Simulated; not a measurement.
An input:

```yaml
crystal:
  lattice:
    - [0.0, 2.4776197741, 2.4776197741]
    - [2.4776197741, 0.0, 2.4776197741]
    - [2.4776197741, 2.4776197741, 0.0]
  atoms:
    - { symbol: Mn, position: [0.125, 0.125, 0.125] }
    - { symbol: Mn, position: [0.875, 0.875, 0.875] }
hamiltonian:
  xc: lda
  pseudopotentials:
    kind: paw
    paw:
      Mn: "pseudopotentials/Mn.paw"
basis:
  ecutwfc: 420
  fft_grid_basis: typed
kpoints:
  mp_grid: { grid: [13, 13, 13], shift: [0, 0, 0] }
magnetization:
  spin_polarized: false
scf:
  occupations: { method: fermi_dirac, width: 0.1 }
  lower_state_search: "off"
output:
  stress: true
```

Terminal output

```
Warning: the record states the generating functional pbe (its physics header spells it `PBE`), which answers neither for hamiltonian.xc's functional nor for the lda family's — results may be inconsistent (PPs are generated against a specific XC)
Engine: dft, x86_64-unknown-linux-gnu
Pseudopotentials: kind: paw
Pseudopotential: Mn, paw, valence charge 15, recommended cutoff 420 eV (normal) 
Functional definition: SPW92
  exchange = slater_x
  correlation = pw_c
Crystal: 2 atoms, lattice volume = 30.418 Å³
Basis set: ecut = 420 eV, 609 PW (Γ)
Bands: 19, of which v1, the nominal top of the filled ones, is band 15 counted from 1 (14 counted from 0)
Symmetry: 48 space group operations
Space group: Fd-3m (ITA 227), of the structure as read, at distance tolerance 3.1e-5 Å
k-points: 84 of 2197
Non-local potential: Mn, projectors of the file, l = 0: 3, l = 1: 2, l = 2: 3, l = 3: 1
PAW form: soft (Blöchl's): semilocal exchange-correlation on the pseudo side does not see the compensation charge
PAW frozen core: Mn, regenerated for the run's functional, and the local potential with it (the file was generated under x = pbe(κ = 0.804, μ = 0.2195149727645171), c = pbe(β = 0.06672455060314922))
PAW one-centre angular grid: Mn, 590 points (default); XC on 64 Gauss nodes
Initial density: superposition of atomic densities (neutral atoms: chi_scale 0, normalization atom), corrected by the library's trained network
Initial wavefunctions: pseudopotential atomic-orbital guess
Functional: x = slater, c = lda
SCF iter   1: F=—  HF=-7679.659718 eV  |F-HF|=—  |Δ(HF+E_count)|=         —  Δρ=9.16e-3  dr2=8.41e-3  ethr=1.77e-3  ⟨swp⟩=3.1  Hψ=5973  notcnv=0
SCF iter   2: F=—  HF=-7679.658612 eV  |F-HF|=—  |Δ(HF+E_count)|=   1.11e-3  Δρ=3.50e-3  dr2=1.51e-3  ethr=2.80e-5  ⟨swp⟩=2.1  Hψ=3718  notcnv=0
SCF iter   3: F=—  HF=-7679.658638 eV  |F-HF|=—  |Δ(HF+E_count)|=   2.64e-5  Δρ=1.53e-3  dr2=3.11e-4  ethr=5.03e-6  ⟨swp⟩=1.0  Hψ=1596  notcnv=0
SCF iter   4: F=—  HF=-7679.658667 eV  |F-HF|=—  |Δ(HF+E_count)|=   2.82e-5  Δρ=1.70e-4  dr2=5.80e-6  ethr=1.04e-6  ⟨swp⟩=2.2  Hψ=2138  notcnv=0
SCF iter   5: F=—  HF=-7679.658665 eV  |F-HF|=—  |Δ(HF+E_count)|=   1.48e-6  Δρ=2.02e-5  dr2=5.85e-8  ethr=1.93e-8  ⟨swp⟩=2.0  Hψ=2276  notcnv=0
SCF iter   6: F=-7679.658665 eV  HF=-7679.658665 eV  |F-HF|=1.22e-8  |Δ(HF+E_count)|=   7.94e-8  Δρ=9.08e-6  dr2=1.87e-8  ethr=1.95e-10  ⟨swp⟩=2.9  Hψ=6040  notcnv=0
SCF 1 converged in 6 iterations: F = -7679.658665 eV  dr2 = 1.87e-8
SCF converged after 6 iterations
Free energy (F): -7679.658665 eV
Harris-Foulkes:  -7679.658665 eV  (|F-HF|=1.22e-8)
Internal energy: -7679.590027 eV  (E = F + TS)
E sigma→0 (E₀):  -7679.624346 eV
Entropy (-TS):   -0.068638 eV (-34.319 meV/atom)
Fermi energy:    12.590649 eV
--- Per-component energies (eV) ---
  E_band       = -524.570816
  E_kinetic    = 618.951351
  E_local      = -4369.163539  (includes V_loc(G=0)·N_el)
  E_nonlocal   = 490.565635
  E_hartree    = 1812.382293
  E_xc         = -226.894966
  E_vxc        = -291.992668  (∫ρ·V_xc dr)
  E_paw        = -2484.109432  (= ΣΔE_a)
  E_vpaw       = -597.707060  (= ΣTr[D̂ρ^β])
  E_aug_tail   = -0.000020  (compensation charges beyond the density's cutoff)
  E_ewald      = -3522.089256
  E_core_change = 0.767906  (= ΣΔE_core)
  E_smearing   = -0.068638  (= −TS)
  E_closure    = 0.000000  (closes the sum)
  Σ components = -7679.658665   (vs F -7679.658665, Δ=0.00e0)
--- Stress (GPa, compression-positive) ---
      -11.372333      -0.000000       0.000000
       -0.000000     -11.372333       0.000000
       -0.000000       0.000000     -11.372333
  P = ⅓ Tr σ = -11.3723 GPa (-113.723 kbar)
```

Time and hardware: the run behind this (2 atoms in its input) took 1.5 s on 2 threads (processor not recorded). The program was a development build.
